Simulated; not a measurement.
**GeSe: band edges up the ladder**

Aim: the gap, band edges and levels at named points of GeSe.

Program: an electronic-structure code. Level of theory: DFT PBEsol, scalar-relativistic, plane waves, PAW. These are calculated values, not measurements.

That is the level of the relaxation; later steps name their own.

## 1. The structure to begin with

Symmetry: Fm-3m, No. 225, cubic system. The conventional cell has a = 5.617 Å, b = 5.617 Å, c = 5.617 Å, α = 90.00°, β = 90.00°, γ = 90.00°. Ge (site symmetry m-3m) is surrounded by 6 Se at 2.81 Å. Se (site symmetry m-3m) is surrounded by 6 Ge at 2.81 Å.

Structure file:

```
Ge Se
1.0
     0.00000    2.80845    2.80845
     2.80845    0.00000    2.80845
     2.80845    2.80845    0.00000
Ge Se
1 1
Direct
  0.00000 0.00000 0.00000
  0.50000 0.50000 0.50000
```

## 2. A first look at the start

The input, input.yaml:

```yaml
crystal:
  lattice:
    - [0.0, 2.80845366, 2.80845366]
    - [2.80845366, 0.0, 2.80845366]
    - [2.80845366, 2.80845366, 0.0]
  atoms:
    - { symbol: Ge, position: [0.0, 0.0, 0.0] }
    - { symbol: Se, position: [0.5, 0.5, 0.5] }
basis:
  ecutwfc: 420
kpoints:
  mp_grid: { grid: [6, 6, 6] }
hamiltonian:
  xc: pbesol
scf:
  occupations: { method: gaussian, width: 0.1 }
output:
  forces: true
  stress: true
  eigenvalues: true
```

The run is started by

```
> dft run input.yaml --threads 2 --pin off --max-ram 5120MiB --backend cpu --events-out ev --progress --plain --runs-dir out
```

Log, shortened:

```text
[...]
SCF converged after 6 iterations
Free energy (F): -9678.185773 eV
[...]
E sigma→0 (E₀):  -9678.185379 eV
Entropy (-TS):   -0.000786 eV (-0.393 meV/atom)
Fermi energy:    9.595201 eV
[...]
--- Forces (eV/Å), atoms counted from 1 ---
  atom   1  Ge    -0.00000000     0.00000000     0.00000000
  atom   2  Se     0.00000000    -0.00000000     0.00000000
[...]
--- Stress (GPa, compression-positive) ---
       -2.064225      -0.000000       0.000000
        0.000000      -2.064225       0.000000
        0.000000      -0.000000      -2.064225
  P = ⅓ Tr σ = -2.0642 GPa (-20.642 kbar)
--- Band table (eV; the first three rows and the last of 16) ---
  k-point 0: bands = ["-38.5781", "-38.5781", "-38.5763", "-38.5763", "-38.5763", "-15.5894", "-15.5894", "-15.5865", "-15.5865", "-15.5865", "-5.3931", "4.0345", "7.2260", "7.2260", "7.2260", "13.6030", "13.6030", "13.6030", "15.4670"]
[...]
```

Run time: 0.48 s. Hardware: 2 threads of AMD EPYC 9B14 (Zen 4), shared host; peak memory 0.36 GiB.

The probe gives pressure -2.1 GPa, largest force 0.00 eV/Å, gap on this mesh 0.20 eV. The gap decides the next run's mesh: 12×12×12 points and a smearing of 0.01 eV.

## 3. Full relaxation

Changes to input.yaml since step 2:

```diff
@@ -11,3 +11,3 @@
 kpoints:
-  mp_grid: { grid: [6, 6, 6] }
+  mp_grid: { grid: [12, 12, 12] }
 hamiltonian:
@@ -15,3 +15,3 @@
 scf:
-  occupations: { method: gaussian, width: 0.1 }
+  occupations: { method: gaussian, width: 0.01 }
 output:
@@ -20 +20,6 @@
   eigenvalues: true
+relax:
+  adjacent_minimum: "off"
+  f_tol: 0.005
+  max_steps: 80
+  cell: { stress_tol: 0.05 }
```

The run is started by

```
> dft run input.yaml --threads 2 --pin off --max-ram 5120MiB --backend cpu --events-out ev --progress --plain --runs-dir out
```

Log:

```text
Warning: RAYON_NUM_THREADS=2 ignored (pool sized by the plan → 2); use --threads N
Engine: dft, x86_64-unknown-linux-gnu
Pseudopotentials: kind: paw
Pseudopotential: Ge, paw, valence charge 14, recommended cutoff 420 eV (normal), Ge.paw
Pseudopotential: Se, paw, valence charge 16, recommended cutoff 420 eV (normal), Se.paw
Functional definition: PBEsol
  exchange = pbesol_x
  correlation = pbesol_c
Crystal: 2 atoms, lattice volume = 44.303 Å³
Basis set: ecut = 420 eV, 893 PW (Γ), exchange–correlation on 54×54×54 points (8 copies of the dense FFT grid, shifted against one another)
Bands: 19, of which v1, the nominal top of the filled ones, is band 15 counted from 1 (14 counted from 0)
Symmetry: 48 space group operations
Space group: Fm-3m (ITA 225), of the structure as read, at distance tolerance 3.5e-5 Å
k-points: 72 of 1728
Non-local potential: Ge, projectors of the file, l = 0: 2, l = 1: 2, l = 2: 3, l = 3: 1
Non-local potential: Se, projectors of the file, l = 0: 2, l = 1: 2, l = 2: 3, l = 3: 1
PAW form: soft (Blöchl's): semilocal exchange-correlation on the pseudo side does not see the compensation charge
PAW frozen core: Ge, regenerated for the run's functional, and the local potential with it (the file was generated under x = pbe(κ = 0.804, μ = 0.2195149727645171), c = pbe(β = 0.06672455060314922))
PAW frozen core: Se, regenerated for the run's functional, and the local potential with it (the file was generated under x = pbe(κ = 0.804, μ = 0.2195149727645171), c = pbe(β = 0.06672455060314922))
PAW one-centre angular grid: Ge, 590 points (default); XC on 64 Gauss nodes
PAW one-centre angular grid: Se, 590 points (default); XC on 64 Gauss nodes
Initial density: superposition of atomic densities (neutral atoms: chi_scale 0, normalization atom), corrected by the library's trained network
Initial wavefunctions: pseudopotential atomic-orbital guess
Functional: x = pbesol(κ = 0.804, μ = 0.12345679012345678), c = pbesol(β = 0.046)
SCF iter   1: F=—  HF=-9678.178380 eV  |F-HF|=—  |Δ(HF+E_count)|=         —  Δρ=1.37e-3  dr2=5.52e-4  ethr=1.77e-3  ⟨swp⟩=6.1  Hψ=6069  notcnv=0
preconditioner: auto → none  [insulator: Δε(μ)=0.204 eV  Ē_g=19.495 eV  σ=0.010 eV  W_gap=1.00  n_scr=14 (ndim 8)  ℏωp=24.9 eV  f_vac=0.007  D(μ)=0.00/eV (n_scr^D=0)  ε∞_Penn≈2.6]
SCF iter   2: F=—  HF=-9678.177768 eV  |F-HF|=—  |Δ(HF+E_count)|=   6.12e-4  Δρ=6.34e-4  dr2=9.79e-5  ethr=1.84e-6  ⟨swp⟩=2.0  Hψ=3310  notcnv=0
SCF iter   3: F=—  HF=-9678.177817 eV  |F-HF|=—  |Δ(HF+E_count)|=   4.87e-5  Δρ=1.49e-4  dr2=5.54e-6  ethr=3.26e-7  ⟨swp⟩=2.0  Hψ=2676  notcnv=0
SCF iter   4: F=—  HF=-9678.177828 eV  |F-HF|=—  |Δ(HF+E_count)|=   1.13e-5  Δρ=1.76e-4  dr2=7.45e-6  ethr=1.85e-8  ⟨swp⟩=2.0  Hψ=2448  notcnv=0
SCF iter   5: F=—  HF=-9678.177817 eV  |F-HF|=—  |Δ(HF+E_count)|=   1.12e-5  Δρ=3.36e-5  dr2=3.02e-7  ethr=1.85e-8  ⟨swp⟩=2.0  Hψ=2448  notcnv=0
SCF iter   6: F=-9678.177817 eV  HF=-9678.177817 eV  |F-HF|=1.16e-7  |Δ(HF+E_count)|=   3.92e-7  Δρ=1.32e-5  dr2=4.02e-8  ethr=3.33e-10  ⟨swp⟩=4.9  Hψ=5790  notcnv=0
SCF 1 converged in 6 iterations: F = -9678.177817 eV  dr2 = 4.02e-8
relax step   1: F+E_penalty+E_count = -9678.17781667 eV  Δ(F+E_penalty+E_count) = +0.000e0 eV  max|allowed force component| = 3.418e-30 eV/Å  Δτ_max = 0.0000 Å  P = -1.869 GPa  Ω = 44.303 Å³  (6 SCF iters, dr2 threshold 1.00e-7 eV, accepted)
Crystal: 2 atoms, lattice volume = 42.186 Å³
Basis set: ecut = 420 eV, 869 PW (Γ), exchange–correlation on 54×54×54 points (8 copies of the dense FFT grid, shifted against one another)
Initial density: handed on by an earlier stage of this run
Initial wavefunctions: those handed on with the density
iter 1 solved again at ethr=1.64e-5 eV; its pass at ethr=3.10e-3 eV (dr2=4.93e-3 eV) is discarded
SCF iter   1: F=—  HF=-9678.184151 eV  |F-HF|=—  |Δ(HF+E_count)|=         —  Δρ=2.43e-3  dr2=4.89e-3  ethr=1.64e-5  ⟨swp⟩=1.1  Hψ=7600  notcnv=0
preconditioner: auto → none  [insulator: Δε(μ)=0.373 eV  Ē_g=19.753 eV  σ=0.010 eV  W_gap=1.00  n_scr=14 (ndim 8)  ℏωp=25.6 eV  f_vac=0.002  D(μ)=0.00/eV (n_scr^D=0)  ε∞_Penn≈2.7]
SCF iter   2: F=—  HF=-9678.182960 eV  |F-HF|=—  |Δ(HF+E_count)|=   1.19e-3  Δρ=1.18e-3  dr2=1.11e-3  ethr=1.63e-5  ⟨swp⟩=2.0  Hψ=1693  notcnv=0
SCF iter   3: F=—  HF=-9678.182672 eV  |F-HF|=—  |Δ(HF+E_count)|=   2.88e-4  Δρ=3.12e-4  dr2=2.78e-5  ethr=3.69e-6  ⟨swp⟩=2.9  Hψ=2332  notcnv=0
SCF iter   4: F=—  HF=-9678.182647 eV  |F-HF|=—  |Δ(HF+E_count)|=   2.50e-5  Δρ=8.21e-5  dr2=1.08e-6  ethr=9.28e-8  ⟨swp⟩=2.0  Hψ=2080  notcnv=0
iter 5 did not close the SCF: its close was put off for the readings that it lacked (scf_convergence_deferred on its scf_iter line)
SCF iter   5: F=-9678.182648 eV  HF=-9678.182648 eV  |F-HF|=4.56e-8  |Δ(HF+E_count)|=   1.21e-6  Δρ=7.94e-6  dr2=1.23e-8  ethr=3.60e-9  ⟨swp⟩=3.0  Hψ=2445  notcnv=0
SCF iter   6: F=-9678.182648 eV  HF=-9678.182648 eV  |F-HF|=3.12e-9  |Δ(HF+E_count)|=   2.26e-8  Δρ=2.47e-6  dr2=2.34e-9  ethr=4.09e-11  ⟨swp⟩=1.7  Hψ=4305  notcnv=0
SCF 2 converged in 6 iterations: F = -9678.182648 eV  dr2 = 2.34e-9
relax step   2: F+E_penalty+E_count = -9678.18264847 eV  Δ(F+E_penalty+E_count) = -4.832e-3 eV  max|allowed force component| = 3.616e-31 eV/Å  Δτ_max = 0.0000 Å  P = +1.310 GPa  Ω = 42.186 Å³  energy of the carried Pulay correction = +2.525e-4 eV  (6 SCF iters, dr2 threshold 2.00e-7 eV, accepted)
Crystal: 2 atoms, lattice volume = 43.033 Å³
iter 1 solved again at ethr=3.06e-6 eV; its pass at ethr=3.10e-3 eV (dr2=9.18e-4 eV) is discarded
SCF iter   1: F=—  HF=-9678.186045 eV  |F-HF|=—  |Δ(HF+E_count)|=         —  Δρ=1.01e-3  dr2=8.67e-4  ethr=3.06e-6  ⟨swp⟩=2.0  Hψ=7574  notcnv=0
preconditioner: auto → none  [insulator: Δε(μ)=0.296 eV  Ē_g=19.614 eV  σ=0.010 eV  W_gap=1.00  n_scr=14 (ndim 8)  ℏωp=25.3 eV  f_vac=0.007  D(μ)=0.00/eV (n_scr^D=0)  ε∞_Penn≈2.7]
SCF iter   2: F=—  HF=-9678.185837 eV  |F-HF|=—  |Δ(HF+E_count)|=   2.09e-4  Δρ=4.93e-4  dr2=2.01e-4  ethr=2.89e-6  ⟨swp⟩=2.0  Hψ=1690  notcnv=0
SCF iter   3: F=—  HF=-9678.185788 eV  |F-HF|=—  |Δ(HF+E_count)|=   4.90e-5  Δρ=1.07e-4  dr2=2.66e-6  ethr=6.69e-7  ⟨swp⟩=2.0  Hψ=1893  notcnv=0
SCF iter   4: F=—  HF=-9678.185789 eV  |F-HF|=—  |Δ(HF+E_count)|=   1.47e-6  Δρ=3.21e-5  dr2=1.64e-7  ethr=8.85e-9  ⟨swp⟩=2.0  Hψ=2085  notcnv=0
iter 5 did not close the SCF: its close was put off for the readings that it lacked (scf_convergence_deferred on its scf_iter line)
SCF iter   5: F=-9678.185789 eV  HF=-9678.185789 eV  |F-HF|=2.07e-8  |Δ(HF+E_count)|=   1.90e-7  Δρ=5.04e-6  dr2=2.06e-8  ethr=5.47e-10  ⟨swp⟩=3.0  Hψ=2426  notcnv=0
SCF iter   6: F=-9678.185789 eV  HF=-9678.185789 eV  |F-HF|=1.34e-9  |Δ(HF+E_count)|=   9.51e-9  Δρ=1.37e-6  dr2=1.42e-9  ethr=6.88e-11  ⟨swp⟩=1.9  Hψ=4334  notcnv=0
SCF 3 converged in 6 iterations: F = -9678.185789 eV  dr2 = 1.42e-9
relax step   3: F+E_penalty+E_count = -9678.18578921 eV  Δ(F+E_penalty+E_count) = -3.141e-3 eV  max|allowed force component| = 4.761e-31 eV/Å  Δτ_max = 0.0000 Å  P = -0.060 GPa  Ω = 43.033 Å³  energy of the carried Pulay correction = +1.500e-4 eV  (6 SCF iters, dr2 threshold 2.00e-7 eV, accepted)
Crystal: 2 atoms, lattice volume = 42.996 Å³
iter 1 solved again at ethr=5.34e-9 eV; its pass at ethr=3.10e-3 eV (dr2=1.60e-6 eV) is discarded
SCF iter   1: F=—  HF=-9678.185797 eV  |F-HF|=—  |Δ(HF+E_count)|=         —  Δρ=4.31e-5  dr2=1.58e-6  ethr=5.34e-9  ⟨swp⟩=2.0  Hψ=7334  notcnv=0
preconditioner: auto → none  [insulator: Δε(μ)=0.301 eV  Ē_g=19.637 eV  σ=0.010 eV  W_gap=1.00  n_scr=14 (ndim 8)  ℏωp=25.3 eV  f_vac=0.004  D(μ)=0.00/eV (n_scr^D=0)  ε∞_Penn≈2.7]
SCF iter   2: F=—  HF=-9678.185801 eV  |F-HF|=—  |Δ(HF+E_count)|=   4.45e-6  Δρ=2.10e-5  dr2=3.62e-7  ethr=5.28e-9  ⟨swp⟩=1.3  Hψ=1395  notcnv=0
SCF iter   3: F=—  HF=-9678.185801 eV  |F-HF|=—  |Δ(HF+E_count)|=   8.97e-8  Δρ=5.42e-6  dr2=7.71e-9  ethr=1.21e-9  ⟨swp⟩=2.6  Hψ=1959  notcnv=0
iter 4 did not close the SCF: its close was put off for the readings that it lacked (scf_convergence_deferred on its scf_iter line)
SCF iter   4: F=-9678.185801 eV  HF=-9678.185801 eV  |F-HF|=3.67e-10  |Δ(HF+E_count)|=   8.73e-9  Δρ=1.43e-6  dr2=3.06e-10  ethr=2.57e-11  ⟨swp⟩=2.0  Hψ=2085  notcnv=0
iter 5 did not close the SCF: its close was put off for the readings that it lacked (scf_convergence_deferred on its scf_iter line)
SCF iter   5: F=-9678.185801 eV  HF=-9678.185801 eV  |F-HF|=1.64e-11  |Δ(HF+E_count)|=  4.00e-10  Δρ=1.45e-7  dr2=9.32e-12  ethr=1.02e-12  ⟨swp⟩=2.0  Hψ=1701  notcnv=0
SCF iter   6: F=-9678.185801 eV  HF=-9678.185801 eV  |F-HF|=0.00e0  |Δ(HF+E_count)|=  7.28e-12  Δρ=4.09e-8  dr2=8.95e-13  ethr=1.00e-12  ⟨swp⟩=2.0  Hψ=3373  notcnv=0
SCF 4 converged in 6 iterations: F = -9678.185801 eV  dr2 = 8.95e-13
relax step   4: F+E_penalty+E_count = -9678.18580107 eV  Δ(F+E_penalty+E_count) = -1.186e-5 eV  max|allowed force component| = 3.451e-31 eV/Å  Δτ_max = 0.0000 Å  P = -0.002 GPa  Ω = 42.996 Å³  energy of the carried Pulay correction = +1.545e-4 eV  (6 SCF iters, dr2 threshold 9.00e-9 eV, accepted)
Initial wavefunctions: pseudopotential atomic-orbital guess (no wavefunctions were taken with the density)
iter 1 solved again at ethr=5.12e-8 eV; its pass at ethr=3.10e-3 eV (dr2=1.54e-5 eV) is discarded
SCF iter   1: F=—  HF=-9678.185628 eV  |F-HF|=—  |Δ(HF+E_count)|=         —  Δρ=1.52e-5  dr2=1.93e-8  ethr=5.12e-8  ⟨swp⟩=3.0  Hψ=9940  notcnv=0
preconditioner: auto → none  [insulator: Δε(μ)=0.301 eV  Ē_g=19.636 eV  σ=0.010 eV  W_gap=1.00  n_scr=14 (ndim 8)  ℏωp=25.3 eV  f_vac=0.006  D(μ)=0.00/eV (n_scr^D=0)  ε∞_Penn≈2.7]
SCF iter   2: F=—  HF=-9678.185633 eV  |F-HF|=—  |Δ(HF+E_count)|=   5.20e-6  Δρ=1.24e-5  dr2=2.61e-8  ethr=6.42e-11  ⟨swp⟩=2.0  Hψ=2448  notcnv=0
SCF iter   3: F=—  HF=-9678.185633 eV  |F-HF|=—  |Δ(HF+E_count)|=   1.05e-8  Δρ=3.01e-6  dr2=9.30e-10  ethr=6.42e-11  ⟨swp⟩=2.0  Hψ=2088  notcnv=0
SCF iter   4: F=—  HF=-9678.185633 eV  |F-HF|=—  |Δ(HF+E_count)|=   1.01e-9  Δρ=5.84e-7  dr2=5.90e-11  ethr=3.10e-12  ⟨swp⟩=2.0  Hψ=2088  notcnv=0
iter 5 did not close the SCF: its close was put off for the readings that it lacked (scf_convergence_deferred on its scf_iter line)
SCF iter   5: F=-9678.185633 eV  HF=-9678.185633 eV  |F-HF|=3.64e-12  |Δ(HF+E_count)|=  9.09e-12  Δρ=9.56e-8  dr2=3.01e-12  ethr=1.00e-12  ⟨swp⟩=1.1  Hψ=1435  notcnv=0
SCF iter   6: F=-9678.185633 eV  HF=-9678.185633 eV  |F-HF|=1.82e-12  |Δ(HF+E_count)|=  1.82e-12  Δρ=1.31e-8  dr2=7.85e-14  ethr=1.00e-12  ⟨swp⟩=3.8  Hψ=5346  notcnv=0
SCF 5 converged in 6 iterations: F = -9678.185633 eV  dr2 = 7.85e-14
relax step   5: F+E_penalty+E_count = -9678.18563274 eV  Δ(F+E_penalty+E_count) = +1.683e-4 eV  max|allowed force component| = 3.413e-31 eV/Å  Δτ_max = 0.0000 Å  P = +0.001 GPa  Ω = 42.996 Å³  stress off target by 7.01e-4 GPa  SCF on the basis re-selected at this cell (its energy is not comparable with the rows above)  (6 SCF iters)
basis re-selected at this cell: Δ(F+E_penalty+E_count) = +1.683e-4 eV, ΔP = +0.003 GPa vs the last step (what re-selecting the basis moved, of the pressure what is left beyond the Pulay correction that the steps carried, after the strain that the cell walked since its last selection, with what the two solves' SCF thresholds leave and, on support functions, any second-order correction that the steps lacked; it is no measure of the basis error at this ecutwfc). This SCF's stress stands 7.01e-4 GPa from its target on what of the cell is left free (relax.cell.stress_tol is 5.00e-2 GPa) and its largest allowed force component is 3.41e-31 eV/Å (relax.f_tol is 5.00e-3 eV/Å): within both
SCF converged after 6 iterations
Free energy (F): -9678.185633 eV
Harris-Foulkes:  -9678.185633 eV  (|F-HF|=1.82e-12)
Internal energy: -9678.185633 eV  (E = F + TS)
E sigma→0 (E₀):  -9678.185633 eV
Fermi energy:    10.113417 eV
--- Per-component energies (eV) ---
  E_band       = -496.344454
  E_kinetic    = 228.130038
  E_local      = -4492.909702  (includes V_loc(G=0)·N_el)
  E_nonlocal   = -177.254025
  E_hartree    = 2096.880691
  E_xc         = -178.445426
  E_vxc        = -162.803876  (∫ρ·V_xc dr)
  E_paw        = -3841.426607  (= ΣΔE_a)
  E_vpaw       = -85.267949  (= ΣTr[D̂ρ^β])
  E_aug_tail   = -0.000329  (compensation charges beyond the density's cutoff)
  E_ewald      = -3315.086661
  E_core_change = 1.926387  (= ΣΔE_core)
  E_smearing   = -0.000000  (= −TS)
  E_closure    = -0.000000  (closes the sum)
  Σ components = -9678.185633   (vs F -9678.185633, Δ=0.00e0)
--- Forces (eV/Å), atoms counted from 1 ---
  atom   1  Ge    -0.00000000     0.00000000    -0.00000000
  atom   2  Se     0.00000000     0.00000000    -0.00000000
  max |Σ_I F_I| component: 5.09e-31 eV/Å
--- Stress (GPa, compression-positive) ---
        0.000701      -0.000000      -0.000000
       -0.000000       0.000701      -0.000000
       -0.000000      -0.000000       0.000701
  P = ⅓ Tr σ = 0.0007 GPa (0.007 kbar)
--- Band table (eV; the first three rows and the last of 72) ---
  k-point 0: bands = ["-38.1852", "-38.1852", "-38.1833", "-38.1833", "-38.1833", "-15.0998", "-15.0998", "-15.0963", "-15.0963", "-15.0963", "-5.1654", "4.6490", "7.6175", "7.6175", "7.6175", "14.1773", "14.1773", "14.1773", "15.8813"]
  k-point 1: bands = ["-38.1852", "-38.1852", "-38.1833", "-38.1833", "-38.1833", "-15.0999", "-15.0999", "-15.0962", "-15.0960", "-15.0960", "-5.0930", "4.2399", "7.6198", "7.6198", "7.8997", "13.7439", "13.7439", "13.7736", "15.8682"]
  k-point 2: bands = ["-38.1852", "-38.1852", "-38.1832", "-38.1832", "-38.1832", "-15.1005", "-15.1005", "-15.0960", "-15.0951", "-15.0951", "-4.8811", "3.3364", "7.6336", "7.6336", "8.4348", "12.8745", "12.8745", "12.9439", "15.9728"]
  k-point 71: bands = ["-38.1853", "-38.1851", "-38.1831", "-38.1831", "-38.1828", "-15.1083", "-15.0995", "-15.0938", "-15.0938", "-15.0882", "-3.1348", "1.5460", "4.2743", "4.2743", "9.0871", "11.1167", "15.5543", "15.5543", "17.3148"]
--- Relaxed structure (4 steps of the walk, 4 accepted, 1 SCFs on fresh bases) ---
  F+E_penalty+E_count = -9678.18563274 eV   max|allowed force component| = 3.413e-31 eV/Å   (the final SCF, on the basis selected at the relaxed cell)
  cell:  # Å, volume = 42.9957 Å³
    - [-1.2802122232650168e-33, 2.780555310648551, 2.780555310648551]
    - [2.780555310648551, -4.378835340769648e-34, 2.780555310648551]
    - [2.780555310648551, 2.780555310648551, 1.4919886233822399e-33]
  atoms:
    - { symbol: Ge, position: [8.229140349300549e-34, -8.686314813150574e-34, -4.114570174650263e-34] }
    - { symbol: Se, position: [0.5, 0.5, 0.5] }
```

It took 5.4 s on 2 threads of AMD EPYC 9B14 (Zen 4), shared host; peak memory 0.46 GiB.

Step by step:

```
step  E - E(step 1) (eV/cell)  largest force component (eV/Å)  pressure (GPa)  volume (Å³)
   1                   0.0000                          0.0000           -1.87        44.30
   2                  -0.0048                          0.0000            1.31        42.19
   3                  -0.0080                          0.0000           -0.06        43.03
   4                  -0.0080                          0.0000            0.00        43.00
   5                  -0.0078                          0.0000            0.00        43.00
```

Step 1 is the start. Step 5 repeats the geometry before it on a plane-wave basis chosen anew for that cell, so its energy need not be comparable with the rows above.

Lengths and angles in the start's conventional setting:

|  | before | after | change |
| --- | --- | --- | --- |
| a (Å) | 5.617 | 5.561 | -1.0 % |
| b (Å) | 5.617 | 5.561 | -1.0 % |
| c (Å) | 5.617 | 5.561 | -1.0 % |
| volume (Å³/atom) | 22.15 | 21.50 | -3.0 % |
| shortest distance (Å) | 2.808 | 2.781 | -1.0 % |
| space group (0.01 Å) | Fm-3m | Fm-3m | same |

Forces and stress were held to the start's 48 operations: a distortion of lower symmetry was not tested.

## 4. Band edges over the whole zone

The input, input.yaml:

```yaml
crystal:
  lattice:
    - [0.0, 2.7805553106, 2.7805553106]
    - [2.7805553106, 0.0, 2.7805553106]
    - [2.7805553106, 2.7805553106, 0.0]
  atoms:
    - { symbol: Ge, position: [0.0, 0.0, 0.0] }
    - { symbol: Se, position: [0.5, 0.5, 0.5] }
basis:
  ecutwfc: 420
kpoints:
  mp_grid: { grid: [12, 12, 12] }
  band_path: { path: [VBM, CBM], npoints: 2 }
hamiltonian:
  xc: pbesol
scf:
  occupations: { method: gaussian, width: 0.01 }
output:
  forces: true
  stress: true
  eigenvalues: true
```

The run is started by

```
> dft run input.yaml --threads 2 --pin off --max-ram 5120MiB --backend cpu --events-out ev --progress --plain --runs-dir out
```

Log, shortened:

```text
Warning: RAYON_NUM_THREADS=2 ignored (pool sized by the plan → 2); use --threads N
[...]
[... 4 set-up lines as earlier in the session ...]
[...]
Crystal: 2 atoms, lattice volume = 42.996 Å³
Basis set: ecut = 420 eV, 869 PW (Γ), exchange–correlation on 54×54×54 points (8 copies of the dense FFT grid, shifted against one another)
Bands: 19, of which v1, the nominal top of the filled ones, is band 15 counted from 1 (14 counted from 0)
[... 2 set-up lines as earlier in the session ...]
k-points: 72 of 1728
[...]
SCF iter   1: F=—  HF=-9678.186274 eV  |F-HF|=—  |Δ(HF+E_count)|=         —  Δρ=1.48e-3  dr2=6.89e-4  ethr=1.77e-3  ⟨swp⟩=6.0  Hψ=6084  notcnv=0
[...]
NSCF: frozen V_eff on 16 k-points
NSCF: frozen V_eff on 12 k-points
NSCF: frozen V_eff on 16 k-points
NSCF: frozen V_eff on 4 k-points
NSCF: frozen V_eff on 16 k-points
NSCF: frozen V_eff on 16 k-points
NSCF: frozen V_eff on 16 k-points
NSCF: frozen V_eff on 4 k-points
NSCF: frozen V_eff on 3 k-points
SCF converged after 6 iterations
Free energy (F): -9678.185633 eV
[...]
E sigma→0 (E₀):  -9678.185633 eV
Fermi energy:    10.113461 eV
[...]
--- Forces (eV/Å), atoms counted from 1 ---
  atom   1  Ge    -0.00000000    -0.00000000    -0.00000000
  atom   2  Se     0.00000000     0.00000000    -0.00000000
[...]
--- Stress (GPa, compression-positive) ---
        0.000654       0.000000      -0.000000
       -0.000000       0.000654      -0.000000
        0.000000      -0.000000       0.000654
  P = ⅓ Tr σ = 0.0007 GPa (0.007 kbar)
--- Band table (eV; the first three rows and the last of 72) ---
  k-point 0: bands = ["-38.1849", "-38.1849", "-38.1829", "-38.1829", "-38.1829", "-15.0992", "-15.0992", "-15.0957", "-15.0957", "-15.0957", "-5.1653", "4.6491", "7.6175", "7.6175", "7.6175", "14.1773", "14.1773", "14.1773", "15.8813"]
[...]
```

Run time: 4.1 s. Hardware: 2 threads of AMD EPYC 9B14 (Zen 4), shared host; peak memory 0.42 GiB.

[end of part 1 of 2]
